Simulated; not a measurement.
# RaF2 (CdI2 type): other levels of theory at one geometry

How much do the gap and the pressure of RaF2 (CdI2 type) depend on the functional and spin–orbit coupling? The cell was built by placing the elements on the sites of a structure type; the runs don't test whether it is the stable form.

Method: DFT at several levels, plane waves, PAW.

1 further run of the same task is left out (it didn't finish).

**1. The starting structure**

Symmetry: P-3m1, No. 164, trigonal system. Conventional cell: a = 4.355 Å, b = 4.355 Å, c = 5.842 Å, α = 90.00°, β = 90.00°, γ = 120.00°. Ra (site symmetry -3m) is surrounded by 6 F at 2.70 Å. F (site symmetry 3m) is surrounded by 3 Ra at 2.70 Å.

As a file:

```xyz
3
Lattice="4.3548 0.0000 0.0000 -2.1774 3.7713 0.0000 0.0000 0.0000 5.8419" Properties=species:S:1:pos:R:3 pbc="T T T"
Ra    0.0000    0.0000    0.0000
F     0.0000    2.5142    0.9871
F     2.1774    1.2571    4.8548
```

This cell comes from an earlier session at PBE: 31.981 Å³/atom at -0.01 GPa, on a 6×6×4 mesh, gap on the mesh 5.13 eV.

Levels to run: PBE+SOC; r²SCAN; PBEsol; LDA. Hardware: 2 threads of an x86-64 CPU, shared host.

**2. PBE+SOC**

Contents of input.yaml:

```yaml
crystal:
  lattice:
    - [4.354779849, 0.0, 0.0]
    - [-2.1773899245, 3.7713499771, 0.0]
    - [0.0, 0.0, 5.8419323354]
  atoms:
    - { symbol: Ra, position: [0.0, 0.0, 0.0] }
    - { symbol: F, position: [0.3333333333, 0.6666666667, 0.1689702478] }
    - { symbol: F, position: [0.6666666667, 0.3333333333, 0.8310297522] }
basis:
  ecutwfc: 600
  ecutrho_ratio: 5
kpoints:
  mp_grid: { grid: [6, 6, 4] }
hamiltonian:
  xc: pbe
scf:
  occupations: { method: gaussian, width: 0.05 }
output:
  forces: true
  stress: true
  eigenvalues: true
  populations: true
  dos: { projected: true, de: 0.02 }
magnetization:
  noncollinear: true
  spin_orbit: true
```

The log of the run, shortened:

```text
Warning: RAYON_NUM_THREADS=2 ignored (pool sized by the plan → 2); use --threads N
[...]
Pseudopotentials: kind: paw_fr
Pseudopotential: Ra, paw, valence charge 20, recommended cutoff 540 eV (normal), Ra.paw
Pseudopotential: F, paw_fr, valence charge 7, recommended cutoff 420 eV (normal), F.paw#standard-fr
Functional definition: PBE
[...]
non-collinear run that drives no moment, with spin-orbit: no starting moment large enough to seed its density (crystal.atoms[].spin), no starting occupations that ask for one, no magnetisation constraint and no magnetic field, so the semilocal B_xc is pinned to zero
Crystal: 3 atoms, lattice volume = 95.944 Å³
Basis set: ecut = 600 eV, 3185 PW (Γ), exchange–correlation on 80×80×108 points (8 copies of the dense FFT grid, shifted against one another)
Bands: 42, of which v1, the nominal top of the filled ones, is band 34 counted from 1 (33 counted from 0)
Symmetry: 12 space group operations + 12 with time reversal
Magnetic group: BNS 164.86 (UNI 1316), of the structure as read, at distance tolerance 4.6e-5 Å
k-points: 24 of 144
Projection manifold: j_resolved (fully-relativistic pseudo-atomic orbitals)
[...]
SCF iter   1: F=—  HF=-16992.814243 eV  |F-HF|=—  |Δ(HF+E_count)|=         —  Δρ=1.80e-1  dr2=3.08e1  dr2_m=0.00e0 (ungated)  ethr=3.10e-3  |M|=0.00e0 ∫|m|=0.00e0 μB  |m|>n=0.0e0 m-floor=0.0e0 τ_xc=0.0e0  β_m=0.30  ⟨swp⟩=17.3  Hψ=3808  notcnv=0  defer=8
[...]
spin=Noncollinear: Resta preconditioning applied to the charge; magnetization (m_x, m_y, m_z) channels mix plain (no charge-response kernel on spin).
[...]
SCF iter   9: F=-16984.876036 eV  HF=-16984.876036 eV  |F-HF|=7.73e-9  |Δ(HF+E_count)|=   3.52e-7  Δρ=2.77e-6  dr2=1.19e-8  dr2_m=0.00e0 (ungated)  ethr=2.94e-10  |M|=0.00e0 ∫|m|=0.00e0 μB  |m|>n=0.0e0 m-floor=0.0e0 τ_xc=0.0e0  ⟨swp⟩=16.8  Hψ=3449  notcnv=0
[...]
SCF converged after 9 iterations
Magnetization: |M| = 0.0000 μB,  M = (+0.0000, +0.0000, +0.0000) μB
Absolute magnetization: 0.0000 μB (∫|m|)
  site 0: m = (+0.0000, +0.0000, +0.0000) μB, |m| = 0.0000 μB  (R = 1.11 Å)
  site 1: m = (+0.0000, +0.0000, +0.0000) μB, |m| = 0.0000 μB  (R = 1.11 Å)
  site 2: m = (+0.0000, +0.0000, +0.0000) μB, |m| = 0.0000 μB  (R = 1.11 Å)
Free energy (F): -16984.876036 eV
[...]
E sigma→0 (E₀):  -16984.876036 eV
Fermi energy:    3.660749 eV
[...]
--- Forces (eV/Å), atoms counted from 1 ---
  atom   1  Ra    -0.00000000     0.00000000     0.00000000
  atom   2  F      0.00000000     0.00000000    -0.01395443
  atom   3  F      0.00000000     0.00000000     0.01395443
[...]
--- Stress (GPa, compression-positive) ---
       -0.139108      -0.000000       0.000000
        0.000000      -0.139108       0.000000
       -0.000000       0.000000      -0.046040
  P = ⅓ Tr σ = -0.1081 GPa (-1.081 kbar)
--- Band table (eV; the first three rows and the last of 24) ---
[...]
--- Löwdin populations: 3 sites ---
  site symbol       q [e]
     0     Ra     18.1624
     1      F      7.8054
     2      F      7.8054
  spilling = 0.006670 (of n_electrons = 34.000000)
```

Wall time 27 s (2 threads of an x86-64 CPU, shared host); peak memory 1.2 GiB.

This gives: volume 31.981 Å³/atom, pressure -0.11 GPa, mesh gap 4.95 eV.

States per cell in windows of 1 eV (zero at the valence-band top), total and by projection:

| from | to | total | F 2p | Ra 6p | Ra 7s |
| --- | --- | --- | --- | --- | --- |
| -7 | -6 | 1.57 | 0.18 | 1.38 | 0.00 |
| -6 | -5 | 2.43 | 0.19 | 2.21 | 0.00 |
| -5 | -4 | 0.00 | 0.00 | 0.00 | 0.00 |
| -4 | -3 | 0.00 | 0.00 | 0.00 | 0.00 |
| -3 | -2 | 0.00 | 0.00 | 0.00 | 0.00 |
| -2 | -1 | 3.68 | 3.49 | 0.02 | 0.07 |
| -1 | 0 | 8.32 | 7.78 | 0.38 | 0.03 |
| 0 | 1 | 0.00 | 0.00 | 0.00 | 0.00 |
| 1 | 2 | 0.00 | 0.00 | 0.00 | 0.00 |
| 2 | 3 | 0.00 | 0.00 | 0.00 | 0.00 |
| 3 | 4 | 0.00 | 0.00 | 0.00 | 0.00 |
| 4 | 5 | 0.00 | 0.00 | 0.00 | 0.00 |
| 5 | 6 | 0.26 | 0.01 | 0.00 | 0.18 |
| 6 | 7 | 1.19 | 0.03 | 0.01 | 0.59 |
| 7 | 8 | 1.84 | 0.04 | 0.00 | 0.29 |

**3. r²SCAN**

Changes to input.yaml since step 2:

```diff
@@ -15,3 +15,3 @@
 hamiltonian:
-  xc: pbe
+  xc: r2scan
 scf:
@@ -23,5 +23 @@
   populations: true
-  dos: { projected: true, de: 0.02 }
-magnetization:
-  noncollinear: true
-  spin_orbit: true
```

The log of the run, shortened:

```text
Warning: RAYON_NUM_THREADS=2 ignored (pool sized by the plan → 2); use --threads N
[...]
Pseudopotentials: kind: paw
Pseudopotential: Ra, paw, valence charge 20, recommended cutoff 540 eV (normal), Ra.paw
Pseudopotential: F, paw, valence charge 7, recommended cutoff 500 eV (meta_gga), F.paw
Functional definition: r2SCAN
[...]
Crystal: 3 atoms, lattice volume = 95.944 Å³
Basis set: ecut = 600 eV, 3185 PW (Γ), exchange–correlation on 160×160×216 points (64 copies of the dense FFT grid, shifted against one another)
Bands: 21, of which v1, the nominal top of the filled ones, is band 17 counted from 1 (16 counted from 0)
Symmetry: 12 space group operations
Space group: P-3m1 (ITA 164), of the structure as read, at distance tolerance 4.6e-5 Å
k-points: 24 of 144
[...]
SCF iter   1: F=—  HF=-16999.351604 eV  |F-HF|=—  |Δ(HF+E_count)|=         —  Δρ=1.56e-1  dr2=2.34e1  dr2_τ=3.21e-1  ethr=3.10e-3  ⟨swp⟩=12.2  Hψ=3799  notcnv=0
[...]
SCF iter   9: F=-16992.654715 eV  HF=-16992.654715 eV  |F-HF|=6.28e-9  |Δ(HF+E_count)|=   2.13e-7  Δρ=4.65e-6  dr2=2.60e-8  dr2_τ=9.47e-10  ethr=2.94e-10  ⟨swp⟩=10.2  Hψ=3670  notcnv=0
[...]
SCF converged after 9 iterations
Free energy (F): -16992.654715 eV
[...]
E sigma→0 (E₀):  -16992.654715 eV
Fermi energy:    3.498595 eV
[...]
--- Forces (eV/Å), atoms counted from 1 ---
  atom   1  Ra     0.00000000    -0.00000000     0.00000000
  atom   2  F      0.00000000    -0.00000000    -0.08302191
  atom   3  F      0.00000000     0.00000000     0.08302191
[...]
--- Stress (GPa, compression-positive) ---
       -0.647558      -0.000000       0.000000
        0.000000      -0.647558       0.000000
        0.000000       0.000000      -0.364252
  P = ⅓ Tr σ = -0.5531 GPa (-5.531 kbar)
--- Band table (eV; the first three rows and the last of 24) ---
[... band rows left out ...]
[...]
--- Löwdin populations: 3 sites ---
  site symbol       q [e]
     0     Ra     18.1494
     1      F      7.8236
     2      F      7.8236
  spilling = 0.005979 (of n_electrons = 34.000000)
```

Wall time 7.3 s (2 threads of an x86-64 CPU, shared host); peak memory 0.92 GiB.

Read off: volume 31.981 Å³/atom, pressure -0.55 GPa, mesh gap 5.84 eV.

**4. PBEsol**

Changes to input.yaml since step 3:

```diff
@@ -15,3 +15,3 @@
 hamiltonian:
-  xc: r2scan
+  xc: pbesol
 scf:
```

The log of the run, shortened:

```text
Warning: RAYON_NUM_THREADS=2 ignored (pool sized by the plan → 2); use --threads N
[...]
Pseudopotentials: kind: paw
Pseudopotential: Ra, paw, valence charge 20, recommended cutoff 540 eV (normal), Ra.paw
Pseudopotential: F, paw, valence charge 7, recommended cutoff 420 eV (normal), F.paw
Functional definition: PBEsol
[...]
Crystal: 3 atoms, lattice volume = 95.944 Å³
Basis set: ecut = 600 eV, 3185 PW (Γ), exchange–correlation on 80×80×108 points (8 copies of the dense FFT grid, shifted against one another)
Bands: 21, of which v1, the nominal top of the filled ones, is band 17 counted from 1 (16 counted from 0)
Symmetry: 12 space group operations
Space group: P-3m1 (ITA 164), of the structure as read, at distance tolerance 4.6e-5 Å
k-points: 24 of 144
[...]
SCF iter   1: F=—  HF=-16800.397451 eV  |F-HF|=—  |Δ(HF+E_count)|=         —  Δρ=1.98e-1  dr2=3.72e1  ethr=3.10e-3  ⟨swp⟩=12.0  Hψ=3806  notcnv=0
[...]
SCF iter  10: F=-16791.413001 eV  HF=-16791.413001 eV  |F-HF|=2.15e-9  |Δ(HF+E_count)|=   2.54e-8  Δρ=1.76e-6  dr2=2.48e-9  ethr=2.52e-10  ⟨swp⟩=3.0  Hψ=1998  notcnv=0
[...]
SCF converged after 10 iterations
Free energy (F): -16791.413001 eV
[...]
E sigma→0 (E₀):  -16791.413001 eV
Fermi energy:    3.551592 eV
[...]
--- Forces (eV/Å), atoms counted from 1 ---
  atom   1  Ra     0.00000000     0.00000000     0.00000000
  atom   2  F      0.00000000     0.00000000    -0.17259892
  atom   3  F      0.00000000     0.00000000     0.17259892
[...]
--- Stress (GPa, compression-positive) ---
       -1.970124       0.000000       0.000000
       -0.000000      -1.970124      -0.000000
        0.000000       0.000000      -0.548076
  P = ⅓ Tr σ = -1.4961 GPa (-14.961 kbar)
--- Band table (eV; the first three rows and the last of 24) ---
[... band rows left out ...]
[...]
--- Löwdin populations: 3 sites ---
  site symbol       q [e]
     0     Ra     18.1663
     1      F      7.7986
     2      F      7.7986
  spilling = 0.006953 (of n_electrons = 34.000000)
```

Run time: 4.9 s. Hardware: 2 threads of an x86-64 CPU, shared host; peak memory 0.58 GiB.

Read off: volume 31.981 Å³/atom, pressure -1.50 GPa, mesh gap 5.23 eV.

**5. LDA**

Changes to input.yaml since step 4:

```diff
@@ -15,3 +15,3 @@
 hamiltonian:
-  xc: pbesol
+  xc: lda
 scf:
```

The log of the run, shortened:

```text
Warning: RAYON_NUM_THREADS=2 ignored (pool sized by the plan → 2); use --threads N
[...]
Pseudopotentials: kind: paw
Pseudopotential: Ra, paw, valence charge 20, recommended cutoff 540 eV (normal), Ra.paw
Pseudopotential: F, paw, valence charge 7, recommended cutoff 420 eV (normal), F.paw
Functional definition: SPW92
[...]
Crystal: 3 atoms, lattice volume = 95.944 Å³
Basis set: ecut = 600 eV, 3185 PW (Γ)
Bands: 21, of which v1, the nominal top of the filled ones, is band 17 counted from 1 (16 counted from 0)
Symmetry: 12 space group operations
Space group: P-3m1 (ITA 164), of the structure as read, at distance tolerance 4.6e-5 Å
k-points: 24 of 144
[...]
SCF iter   1: F=—  HF=-16609.411832 eV  |F-HF|=—  |Δ(HF+E_count)|=         —  Δρ=2.02e-1  dr2=3.85e1  ethr=3.10e-3  ⟨swp⟩=12.0  Hψ=3793  notcnv=0
[...]
SCF iter  10: F=-16600.076728 eV  HF=-16600.076728 eV  |F-HF|=4.86e-9  |Δ(HF+E_count)|=   2.86e-8  Δρ=2.42e-6  dr2=4.32e-9  ethr=2.94e-10  ⟨swp⟩=9.7  Hψ=3318  notcnv=0
[...]
SCF converged after 10 iterations
Free energy (F): -16600.076728 eV
[...]
E sigma→0 (E₀):  -16600.076728 eV
Fermi energy:    3.161766 eV
[...]
--- Forces (eV/Å), atoms counted from 1 ---
  atom   1  Ra     0.00000000     0.00000000     0.00000000
  atom   2  F      0.00000000    -0.00000000    -0.33323683
  atom   3  F      0.00000000     0.00000000     0.33323683
[...]
--- Stress (GPa, compression-positive) ---
       -3.723149       0.000000       0.000000
        0.000000      -3.723149       0.000000
        0.000000      -0.000000      -1.201675
  P = ⅓ Tr σ = -2.8827 GPa (-28.827 kbar)
--- Band table (eV; the first three rows and the last of 24) ---
[... band rows left out ...]
[...]
--- Löwdin populations: 3 sites ---
  site symbol       q [e]
     0     Ra     18.1720
     1      F      7.7930
     2      F      7.7930
  spilling = 0.007118 (of n_electrons = 34.000000)
```

It took 4.4 s on 2 threads of an x86-64 CPU, shared host; peak memory 0.54 GiB.

In short: volume 31.981 Å³/atom, pressure -2.88 GPa, gap on the mesh 5.04 eV.

**6. All levels side by side**

| level | mesh | gap on the mesh (eV) | pressure (GPa) | time |
| --- | --- | --- | --- | --- |
| PBE | 6×6×4 | 5.13 | 0.0 | 30 s* |
| LDA | 6×6×4 | 5.04 | -2.9 | 4.4 s |
| PBEsol | 6×6×4 | 5.23 | -1.5 | 4.9 s |
| PBE+SOC | 6×6×4 | 4.95 | -0.1 | 27 s* |
| r²SCAN | 6×6×4 | 5.84 | -0.6 | 7.3 s |

Times are on 2 threads of an x86-64 CPU, shared host. * Includes bands or densities of states.

The pressure runs from -2.9 GPa (LDA) to 0.0 GPa (PBE); a negative pressure means that level wants a smaller cell, a positive one a larger cell. The gap is widest with r²SCAN (5.84 eV) and narrowest with PBE+SOC (4.95 eV). Spin–orbit coupling alone moves the gap by -0.19 eV. Total energies of different levels have different zeros and can't be compared.

The gaps are Kohn-Sham values of a semilocal functional, not quasiparticle or optical gaps. Such gaps usually fall short of the measured ones.

Hardware used for the timed run behind this: 2 threads of Arm Neoverse N1. The machine was shared with other jobs. The program was a development build.
